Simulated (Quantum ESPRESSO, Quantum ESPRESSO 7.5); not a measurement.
**N on fcc sites of Co(0001), stepped through the coverage**

Aim: how the results for N on fcc sites of Co(0001) change with the coverage.

Main program and level: Quantum ESPRESSO 7.5; plane-wave DFT, PBE, GBRV ultrasoft pseudopotentials.

Report form: the programs' logs are mostly left out.

### Step 1. The starting structure

Symmetry: P6_3/mmc, No. 194, hexagonal system. The conventional cell has a = 2.510 Å, b = 2.510 Å, c = 4.071 Å, α = 90.00°, β = 90.00°, γ = 120.00°. Nearest to Co lie 12 Co at 2.50 to 2.51 Å.

As a file:

```cif
data_structure
_symmetry_space_group_name_H-M 'P6_3/mmc'
_symmetry_Int_Tables_number 194
_cell_length_a 2.5100
_cell_length_b 2.5100
_cell_length_c 4.0712
_cell_angle_alpha 90.000
_cell_angle_beta 90.000
_cell_angle_gamma 120.000
_cell_volume 22.21
loop_
_atom_site_label
_atom_site_type_symbol
_atom_site_symmetry_multiplicity
_atom_site_Wyckoff_symbol
_atom_site_fract_x
_atom_site_fract_y
_atom_site_fract_z
_atom_site_occupancy
Co1 Co 2 c 0.33333 0.66667 0.25000 1
```

Set-up: Slabs of 3 layers, covered on the upper face; adsorbates and the top layer relax in a periodic cell, the rest is held (the clean slab relaxes both outer layers); a run under open boundaries (ESM, bc1) gives both vacuum levels. Cells of one to 6 surface sites carry the coverages, on meshes of like density; cold smearing of 0.02 Ry. The slabs take the lattice constants of the bulk relaxed by the same program.

Members 0.25, 0.3333, 0.5 and 0.6667 took the same steps and show in the table alone.

### Step 2. Relaxing cell and ions of the reference

The bulk crystal is relaxed in cell and atoms; the members are built on its lattice constants.

ref.vc.in reads:

```
&control
  prefix = 'ref.vc'
  outdir = './out'
  pseudo_dir = './pseudo'
  nstep = 40
  forc_conv_thr = 0.0003
  calculation = 'vc-relax'
/
&system
  ibrav = 0
  nat = 2
  ntyp = 1
  ecutwfc = 50
  ecutrho = 250
  occupations = 'smearing'
  smearing = 'mv'
  degauss = 0.02
  nspin = 2
  starting_magnetization(1) = 0.28
/
&electrons
  conv_thr = 1e-09
  mixing_beta = 0.4
  electron_maxstep = 120
/
&ions
/
&cell
  press_conv_thr = 0.3
/
ATOMIC_SPECIES
  Co  58.9332  co_pbe_v1.2.uspp.F.UPF
CELL_PARAMETERS angstrom
  2.51000000000000 0.00000000000000 0.00000000000000
  -1.25500000000000 2.17372376349894 0.00000000000000
  0.00000000000000 0.00000000000000 4.07122000000000
ATOMIC_POSITIONS crystal
  Co  0.333333333333 0.666666666667 0.250000000000
  Co  0.666666666667 0.333333333333 0.750000000000
K_POINTS automatic
  19 19 10 0 0 0
```

Started as:

```sh
$ OMP_NUM_THREADS=1 mpirun -n 8 pw.x -nk 8 -in ref.vc.in > ref.vc.out
```

Wall time 3.1 min (8 MPI ranks of Arm Neoverse N1, shared host); peak memory 0.57 GiB; 25 min of CPU time.

Step by step:

```csv
step,energy less that of the first step (eV),largest force (eV/Å),volume (Å³)
1,0.0000,0.0000,22.21
2,-0.0090,0.0000,21.63
3,-0.0091,0.0000,21.66
4,-0.0091,0.0000,21.67
5,-0.0091,0.0000,21.66
6,-0.0067,0.0000,21.66
```

```csv
"conventional cell, symmetrised",before,after,change
a (Å),2.510,2.491,-0.8 %
b (Å),2.510,2.491,-0.8 %
c (Å),4.071,4.032,-1.0 %
volume (Å³/atom),11.11,10.83,-2.5 %
```

The relaxed structure:

```
CELL_PARAMETERS angstrom
2.49075 0.00000 0.00000
-1.24537 2.15705 0.00000
0.00000 0.00000 4.03227
ATOMIC_POSITIONS crystal
Co 0.33333 0.66667 0.25000
Co 0.66667 0.33333 0.75000
```

 The last row is no step: it is a fresh SCF in the final cell with a new plane-wave basis, +2 meV from the row before.

Read from the output:

* free energy: -8122.3208 eV
* Fermi energy: 18.52 eV
* magnetization: 3.29 μB
* absolute magnetization: 3.66 μB
* site moments: 1.728, 1.728 μB

### Step 3. Self-consistent run of the reference

A bulk run at that cell gives the reference energy and levels.

ref.bulk.in reads:

```
&control
  prefix = 'ref.bulk'
  outdir = './out'
  pseudo_dir = './pseudo'
  calculation = 'scf'
  tprnfor = .true.
/
&system
  ibrav = 0
  nat = 2
  ntyp = 1
  ecutwfc = 40
  ecutrho = 200
  occupations = 'smearing'
  smearing = 'mv'
  degauss = 0.02
  nspin = 2
  starting_magnetization(1) = 0.28
/
&electrons
  conv_thr = 1e-09
  mixing_beta = 0.4
  electron_maxstep = 120
/
ATOMIC_SPECIES
  Co  58.9332  co_pbe_v1.2.uspp.F.UPF
CELL_PARAMETERS angstrom
  2.49074849200000 0.00000000000000 0.00000000000000
  -1.24537424600000 2.15705146900000 0.00000000000000
  0.00000000000000 0.00000000000000 4.03227086300000
ATOMIC_POSITIONS crystal
  Co  0.333333333300 0.666666666700 0.250000000000
  Co  0.666666666700 0.333333333300 0.750000000000
K_POINTS automatic
  19 19 10 0 0 0
```

Started as:

```sh
$ OMP_NUM_THREADS=1 mpirun -n 8 pw.x -nk 8 -in ref.bulk.in > ref.bulk.out
```

It took 19 s on 8 MPI ranks; peak memory 0.48 GiB; 2.6 min of CPU time.

Read from the output:

* free energy: -8122.2952 eV
* site moments: 1.730, 1.730 μB

### Step 4. Relaxing the ions of the reference

The free molecule gives the reference for adsorption energies.

System of this step: N₂ molecule in a box. The cell holds 2 atoms: 2 N. Cell: a = 11.000 Å, b = 11.500 Å, c = 13.000 Å, α = 90.0°, β = 90.0°, γ = 90.0°. Vacuum lies along a, b and c.

ref.gas.in reads:

```
&control
  prefix = 'ref.gas'
  outdir = './out'
  pseudo_dir = './pseudo'
  nstep = 40
  forc_conv_thr = 0.001
  calculation = 'relax'
/
&system
  ibrav = 0
  nat = 2
  ntyp = 1
  ecutwfc = 40
  ecutrho = 200
  occupations = 'smearing'
  smearing = 'gaussian'
  degauss = 0.002
/
&electrons
  conv_thr = 1e-07
  mixing_beta = 0.4
  electron_maxstep = 120
/
&ions
/
ATOMIC_SPECIES
  N   14.0070  n_pbe_v1.2.uspp.F.UPF
CELL_PARAMETERS angstrom
  11.00000000000000 0.00000000000000 0.00000000000000
  0.00000000000000 11.50000000000000 0.00000000000000
  0.00000000000000 0.00000000000000 13.00000000000000
ATOMIC_POSITIONS crystal
  N   0.500000000000 0.500000000000 0.457307692308
  N   0.500000000000 0.500000000000 0.542692307692
K_POINTS automatic
  1 1 1 0 0 0
```

Started as:

```sh
$ OMP_NUM_THREADS=1 mpirun -n 8 pw.x -nk 1 -in ref.gas.in > ref.gas.out
```

Elapsed: 11 s, on 8 MPI ranks; peak memory 0.78 GiB; 86 s of CPU time.

Hardly anything moved in the relaxation; the energy changed by under 0.2 meV an atom.

This step gave:

```
free energy  : -548.0290 eV
Fermi energy : -6.478 eV
```

### Step 5. Relaxing the ions, 0 ML

What the set-up leaves free in this member is relaxed.

System of this step: Co(0001), 3 layers, 1 sites a cell. The cell holds 3 atoms: 3 Co. Its edges and angles: a = 2.491 Å, b = 2.491 Å, c = 17.898 Å, α = 90.0°, β = 90.0°, γ = 60.0°. It derives from Co. Vacuum lies along c.

m0.relax.in reads:

```
&control
  prefix = 'm0.relax'
  outdir = './out'
  pseudo_dir = './pseudo'
  nstep = 70
  forc_conv_thr = 0.0015
  calculation = 'relax'
/
&system
  ibrav = 0
  nat = 3
  ntyp = 1
  ecutwfc = 40
  ecutrho = 200
  occupations = 'smearing'
  smearing = 'mv'
  degauss = 0.02
  nspin = 2
  starting_magnetization(1) = 0.28
/
&electrons
  conv_thr = 1e-07
  mixing_beta = 0.3
  electron_maxstep = 120
  mixing_mode = 'local-TF'
/
&ions
/
ATOMIC_SPECIES
  Co  58.9332  co_pbe_v1.2.uspp.F.UPF
CELL_PARAMETERS angstrom
  2.49074849200000 0.00000000000000 0.00000000000000
  1.24537424600000 2.15705146850978 0.00000000000000
  0.00000000000000 0.00000000000000 17.89833363582976
ATOMIC_POSITIONS crystal
  Co  0.000000000000 0.000000000000 0.387356249329
  Co  0.666666666700 0.666666666700 0.500000000000 0 0 0
  Co  0.000000000000 0.000000000000 0.612643750671
K_POINTS automatic
  10 10 1 0 0 0
```

Started as:

```sh
$ OMP_NUM_THREADS=1 mpirun -n 8 pw.x -nk 4 -in m0.relax.in > m0.relax.out
```

The job ended after 74 s (8 MPI ranks; peak memory 0.57 GiB).

Step by step:

```csv
step,energy less that of the first step (eV),largest force (eV/Å)
1,0.0000,0.2251
2,-0.0019,0.1958
3,-0.0037,0.1587
4,-0.0058,0.1102
5,-0.0074,0.0370
6,-0.0076,0.0023
```

The atoms that moved most (Å):

```csv
atom,dx,dy,dz,length
Co1,0.000,0.000,0.035,0.035
Co3,0.000,0.000,-0.035,0.035
```

Final coordinates:

```
CELL_PARAMETERS angstrom
2.49075 0.00000 0.00000
1.24537 2.15705 0.00000
0.00000 0.00000 17.89833
ATOMIC_POSITIONS crystal
Co 0.00000 0.00000 0.38929
Co 0.66667 0.66667 0.50000
Co 0.00000 0.00000 0.61071
```

The relaxation lowers the energy by 3 meV an atom. On the free atoms the largest force ends at 0.002 eV/Å.

This step gave:

| Quantity | Value |
| --- | --- |
| free energy | -12181.9993 eV |
| Fermi energy | 3.126 eV |
| magnetization | 5.16 μB |
| absolute magnetization | 5.75 μB |
| site moments | 1.816, 1.778, 1.816 μB |

### Step 6. SCF with pw.x, 0 ML

A run under open boundaries on these atoms gives the vacuum levels.

m0.esm.in reads:

```
&control
  prefix = 'm0.esm'
  outdir = './out'
  pseudo_dir = './pseudo'
  calculation = 'scf'
  tprnfor = .true.
/
&system
  ibrav = 0
  nat = 3
  ntyp = 1
  ecutwfc = 40
  ecutrho = 200
  occupations = 'smearing'
  smearing = 'mv'
  degauss = 0.02
  assume_isolated = 'esm'
  esm_bc = 'bc1'
  nspin = 2
  starting_magnetization(1) = 0.28
/
&electrons
  conv_thr = 1e-07
  mixing_beta = 0.25
  electron_maxstep = 160
  mixing_mode = 'local-TF'
  mixing_ndim = 12
/
ATOMIC_SPECIES
  Co  58.9332  co_pbe_v1.2.uspp.F.UPF
CELL_PARAMETERS angstrom
  2.49074849200000 0.00000000000000 0.00000000000000
  1.24537424600000 2.15705146850978 0.00000000000000
  0.00000000000000 0.00000000000000 17.89833363582976
ATOMIC_POSITIONS crystal
  Co  0.000000000000 0.000000000000 -0.110708295500
  Co  0.666666666700 0.666666666700 0.000000000000
  Co  0.000000000000 0.000000000000 0.110708295500
K_POINTS automatic
  10 10 1 0 0 0
```

Started as:

```sh
$ OMP_NUM_THREADS=1 mpirun -n 8 pw.x -nk 4 -in m0.esm.in > m0.esm.out
```

It took 31 s on 8 MPI ranks; peak memory 0.58 GiB.

This step gave:

| Item | Value |
| --- | --- |
| Fermi energy | -4.956 eV |
| vacuum line at the lower end of the cell, over the Fermi level | 4.956 eV |
| vacuum line at the upper end of the cell, over the Fermi level | 4.956 eV |

Electrostatic potential energy of an electron; zero at the Fermi level. Potential energy, planar mean against z:

```csv
z (Å),"potential energy, planar mean (eV)"
-8.5,4.96
-8.0,4.96
-7.5,4.96
-7.0,4.96
-6.5,4.96
-6.0,4.95
-5.5,4.95
-5.0,4.93
-4.5,4.87
-4.0,4.65
-3.5,3.88
-3.0,1.22
-2.5,-9.47
-2.0,-27.0
-1.5,-11.2
-1.0,-1.31
-0.5,-10.6
0.0,-27.2
0.5,-10.6
1.0,-1.31
1.5,-11.2
2.0,-27.0
2.5,-9.47
3.0,1.22
3.5,3.88
4.0,4.65
4.5,4.87
5.0,4.93
5.5,4.95
6.0,4.95
6.5,4.96
7.0,4.96
7.5,4.96
8.0,4.96
8.5,4.96
```

The vacuum levels are read from the outermost 0.7 Å of the cell on either side.

Inside the slab this potential holds the local part of the pseudopotentials, which can be repulsive at the nuclei; only its value in the vacuum has a meaning of its own.

### Step 7. Relaxing the ions, 0.1667 ML

System of this step: Co(0001), 3 layers, 6 sites a cell, 1 N on fcc sites. The cell holds 19 atoms: 18 Co and 1 N. Cell: a = 7.472 Å, b = 4.981 Å, c = 19.220 Å, α = 90.0°, β = 90.0°, γ = 60.0°. It derives from Co. Vacuum lies along c.

m1.relax.in reads:

```
&control
  prefix = 'm1.relax'
  outdir = './out'
  pseudo_dir = './pseudo'
  nstep = 70
  forc_conv_thr = 0.0015
  calculation = 'relax'
/
&system
  ibrav = 0
  nat = 19
  ntyp = 2
  ecutwfc = 40
  ecutrho = 200
  occupations = 'smearing'
  smearing = 'mv'
  degauss = 0.02
  nspin = 2
  starting_magnetization(1) = 0.28
/
&electrons
  conv_thr = 1e-07
  mixing_beta = 0.3
  electron_maxstep = 120
  mixing_mode = 'local-TF'
/
&ions
/
ATOMIC_SPECIES
  Co  58.9332  co_pbe_v1.2.uspp.F.UPF
  N   14.0070  n_pbe_v1.2.uspp.F.UPF
CELL_PARAMETERS angstrom
  7.47224547600000 0.00000000000000 0.00000000000000
  2.49074849200000 4.31410293701956 0.00000000000000
  0.00000000000000 0.00000000000000 19.22005779648325
ATOMIC_POSITIONS crystal
  Co  0.888888888900 0.833333333300 0.360718550372 0 0 0
  Co  0.888888888900 0.333333333300 0.360718550372 0 0 0
  Co  0.222222222200 0.833333333300 0.360718550372 0 0 0
  Co  0.222222222200 0.333333333300 0.360718550372 0 0 0
  Co  0.555555555600 0.833333333300 0.360718550372 0 0 0
  Co  0.555555555600 0.333333333300 0.360718550372 0 0 0
  Co  0.111111111100 0.166666666700 0.465616020132 0 0 0
  Co  0.111111111100 0.666666666700 0.465616020132 0 0 0
  Co  0.444444444500 0.166666666700 0.465616020132 0 0 0
  Co  0.444444444500 0.666666666700 0.465616020132 0 0 0
  Co  0.777777777800 0.166666666700 0.465616020132 0 0 0
  Co  0.777777777800 0.666666666700 0.465616020132 0 0 0
  Co  0.888888888900 0.833333333300 0.570513489893
  Co  0.888888888900 0.333333333300 0.570513489893
  Co  0.222222222200 0.833333333300 0.570513489893
  Co  0.222222222200 0.333333333300 0.570513489893
  Co  0.555555555600 0.833333333300 0.570513489893
  Co  0.555555555600 0.333333333300 0.570513489893
  N   0.000000000000 0.000000000000 0.639281449628
K_POINTS automatic
  4 5 1 0 0 0
```

Started as:

```sh
$ OMP_NUM_THREADS=1 mpirun -n 8 pw.x -nk 1 -in m1.relax.in > m1.relax.out
```

The job ended after 3.3 h (8 MPI ranks; peak memory 2.7 GiB).

The steps of the relaxation:

```csv
step,energy less that of the first step (eV),largest force (eV/Å)
1,0.0000,3.6345
2,-0.3609,2.5530
3,-0.5732,0.9531
4,-0.6236,0.6070
5,-0.6485,0.4215
6,-0.6642,0.1306
7,-0.6656,0.0969
8,-0.6670,0.0925
9,-0.6682,0.0837
10,-0.6691,0.0464
11,-0.6693,0.0369
```

The atoms that moved most (Å):

```csv
atom,dx,dy,dz,length
N19,0.003,-0.004,-0.268,0.268
Co16,0.020,-0.017,-0.067,0.072
Co14,-0.017,0.028,0.062,0.070
Co18,-0.021,0.017,-0.060,0.066
Co13,-0.028,-0.004,0.059,0.065
Co15,0.023,-0.002,0.054,0.059
Co17,0.001,-0.002,-0.051,0.051
```

The relaxation lowers the energy by 35 meV an atom. On the free atoms the largest force ends at 0.037 eV/Å.

Read from the output:

| Item | Value |
| --- | --- |
| free energy | -73366.1895 eV |
| Fermi energy | 2.546 eV |
| magnetization | 29.65 μB |
| absolute magnetization | 32.82 μB |

### Step 8. Self-consistent run, 0.1667 ML

m1.esm.in reads:

```
&control
  prefix = 'm1.esm'
  outdir = './out'
  pseudo_dir = './pseudo'
  calculation = 'scf'
  tprnfor = .true.
/
&system
  ibrav = 0
  nat = 19
  ntyp = 2
  ecutwfc = 40
  ecutrho = 200
  occupations = 'smearing'
  smearing = 'mv'
  degauss = 0.02
  assume_isolated = 'esm'
  esm_bc = 'bc1'
  nspin = 2
  starting_magnetization(1) = 0.28
/
&electrons
  conv_thr = 1e-07
  mixing_beta = 0.25
  electron_maxstep = 160
  mixing_mode = 'local-TF'
  mixing_ndim = 12
/
ATOMIC_SPECIES
  Co  58.9332  co_pbe_v1.2.uspp.F.UPF
  N   14.0070  n_pbe_v1.2.uspp.F.UPF
CELL_PARAMETERS angstrom
  7.47224547600000 0.00000000000000 0.00000000000000
  2.49074849200000 4.31410293701956 0.00000000000000
  0.00000000000000 0.00000000000000 19.22005779648325
ATOMIC_POSITIONS crystal
  Co  0.888888888900 0.833333333300 -0.132319789900
  Co  0.888888888900 0.333333333300 -0.132319789900
  Co  0.222222222200 0.833333333300 -0.132319789900
  Co  0.222222222200 0.333333333300 -0.132319789900
  Co  0.555555555600 0.833333333300 -0.132319789900
  Co  0.555555555600 0.333333333300 -0.132319789900
  Co  0.111111111100 0.166666666700 -0.027422320200
  Co  0.111111111100 0.666666666700 -0.027422320200
  Co  0.444444444500 0.166666666700 -0.027422320200
  Co  0.444444444500 0.666666666700 -0.027422320200
  Co  0.777777777800 0.166666666700 -0.027422320200
  Co  0.777777777800 0.666666666700 -0.027422320200
  Co  0.885440820400 0.832497855300 0.080528877500
  Co  0.884504722500 0.339815968000 0.080714499900
  Co  0.225468140600 0.832959831200 0.080299191500
  Co  0.226218773000 0.329459414600 0.073975863700
  Co  0.555883472200 0.832887178200 0.074821712000
  Co  0.551454359400 0.337187270000 0.074361002800
  N   0.000688530100 -0.001035853400 0.132319789900
K_POINTS automatic
  4 5 1 0 0 0
```

Started as:

```sh
$ OMP_NUM_THREADS=1 mpirun -n 8 pw.x -nk 1 -in m1.esm.in > m1.esm.out
```

Wall time 63 min (8 MPI ranks); peak memory 2.6 GiB.

This step gave:

```
free energy                                                    : -73366.1892 eV
Fermi energy                                                   : -5.207 eV
magnetization                                                  : 29.66 μB
vacuum line at the lower end of the cell, over the Fermi level : 5.073 eV
vacuum line at the upper end of the cell, over the Fermi level : 5.341 eV
```

Inside the slab this potential holds the local part of the pseudopotentials, which can be repulsive at the nuclei; only its value in the vacuum has a meaning of its own.

### Step 9. Relaxation with pw.x, 0.75 ML

System of this step: Co(0001), 3 layers, 4 sites a cell, 3 N on fcc sites. The cell holds 15 atoms: 12 Co and 3 N. Its edges and angles: a = 4.981 Å, b = 4.981 Å, c = 19.220 Å, α = 90.0°, β = 90.0°, γ = 60.0°. It derives from Co. Vacuum lies along c.

m6.relax.in reads:

```
&control
  prefix = 'm6.relax'
  outdir = './out'
  pseudo_dir = './pseudo'
  nstep = 70
  forc_conv_thr = 0.0015
  calculation = 'relax'
/
&system
  ibrav = 0
  nat = 15
  ntyp = 2
  ecutwfc = 40
  ecutrho = 200
  occupations = 'smearing'
  smearing = 'mv'
  degauss = 0.02
  nspin = 2
  starting_magnetization(1) = 0.28
/
&electrons
  conv_thr = 1e-07
  mixing_beta = 0.3
  electron_maxstep = 120
  mixing_mode = 'local-TF'
/
&ions
/
ATOMIC_SPECIES
  Co  58.9332  co_pbe_v1.2.uspp.F.UPF
  N   14.0070  n_pbe_v1.2.uspp.F.UPF
CELL_PARAMETERS angstrom
  4.98149698400000 0.00000000000000 0.00000000000000
  2.49074849200000 4.31410293701956 0.00000000000000
  0.00000000000000 0.00000000000000 19.22005779648325
ATOMIC_POSITIONS crystal
  Co  0.833333333300 0.333333333300 0.360718550372 0 0 0
  Co  0.333333333300 0.833333333300 0.360718550372 0 0 0
  Co  0.333333333300 0.333333333300 0.360718550372 0 0 0
  Co  0.833333333300 0.833333333300 0.360718550372 0 0 0
  Co  0.166666666700 0.666666666700 0.465616020132 0 0 0
  Co  0.666666666700 0.166666666700 0.465616020132 0 0 0
  Co  0.666666666700 0.666666666700 0.465616020132 0 0 0
  Co  0.166666666700 0.166666666700 0.465616020132 0 0 0
  Co  0.833333333300 0.333333333300 0.570513489893
  Co  0.333333333300 0.833333333300 0.570513489893
  Co  0.333333333300 0.333333333300 0.570513489893
  Co  0.833333333300 0.833333333300 0.570513489893
  N   0.000000000000 0.500000000000 0.639281449628
  N   0.500000000000 0.000000000000 0.639281449628
  N   0.500000000000 0.500000000000 0.639281449628
K_POINTS automatic
  5 5 1 0 0 0
```

Started as:

```sh
$ OMP_NUM_THREADS=1 mpirun -n 8 pw.x -nk 2 -in m6.relax.in > m6.relax.out
```

Wall time 37 min (8 MPI ranks); peak memory 1.4 GiB.

Step by step:

```csv
step,energy less that of the first step (eV),largest force (eV/Å)
1,0.0000,3.3915
2,-1.1158,2.0289
3,-1.6546,0.6586
4,-1.6924,0.5190
5,-1.7208,0.4551
6,-1.7283,0.3590
7,-1.7326,0.2254
8,-1.7366,0.1467
9,-1.7404,0.0880
10,-1.7412,0.0457
11,-1.7414,0.0067
```

The atoms that moved most (Å):

```csv
atom,dx,dy,dz,length
N15,-0.002,-0.001,-0.177,0.177
N13,0.002,-0.001,-0.177,0.177
N14,0.000,0.003,-0.177,0.177
Co12,0.007,0.004,0.169,0.169
Co10,-0.007,0.004,0.169,0.169
Co9,0.000,-0.008,0.169,0.169
Co11,0.000,0.000,0.068,0.068
```

Final coordinates:

```cif
data_structure
_symmetry_space_group_name_H-M 'P 1'
_symmetry_Int_Tables_number 1
_cell_length_a 4.9815
_cell_length_b 4.9815
_cell_length_c 19.2201
_cell_angle_alpha 90.000
_cell_angle_beta 90.000
_cell_angle_gamma 60.000
_cell_volume 413.05
loop_
_atom_site_label
_atom_site_type_symbol
_atom_site_fract_x
_atom_site_fract_y
_atom_site_fract_z
_atom_site_occupancy
Co1 Co 0.83333 0.33333 0.36072 1
Co2 Co 0.33333 0.83333 0.36072 1
Co3 Co 0.33333 0.33333 0.36072 1
Co4 Co 0.83333 0.83333 0.36072 1
Co5 Co 0.16667 0.66667 0.46562 1
Co6 Co 0.66667 0.16667 0.46562 1
Co7 Co 0.66667 0.66667 0.46562 1
Co8 Co 0.16667 0.16667 0.46562 1
Co9 Co 0.83426 0.33147 0.57932 1
Co10 Co 0.33147 0.83426 0.57932 1
Co11 Co 0.33333 0.33333 0.57407 1
Co12 Co 0.83426 0.83426 0.57932 1
N13 N 0.00060 0.49970 0.63008 1
N14 N 0.49970 0.00060 0.63008 1
N15 N 0.49970 0.49970 0.63008 1
```

The relaxation lowers the energy by 116 meV an atom. On the free atoms the largest force ends at 0.007 eV/Å.

This step gave:

| Item | Value |
| --- | --- |
| free energy | -49548.2745 eV |
| Fermi energy | 2.656 eV |
| magnetization | 15.08 μB |
| absolute magnetization | 16.96 μB |

(Continued in part 2 of 2.)

[Logs are printed without paths, hosts, clocks, repeated set-up lines and the standing remarks that a program may print on its own settings, such as how far it seeks lower states.]

[Hosts, paths, dates, database ids (printed as entryN), source tags and the programs' standing remarks are cut or masked in the printed files.]

[Maps of the electrostatic potential energy from the unnamed code leave out the sawtooth potential of an applied field or a dipole correction, so their vacuum need not be flat; planar profiles and work functions include it.]
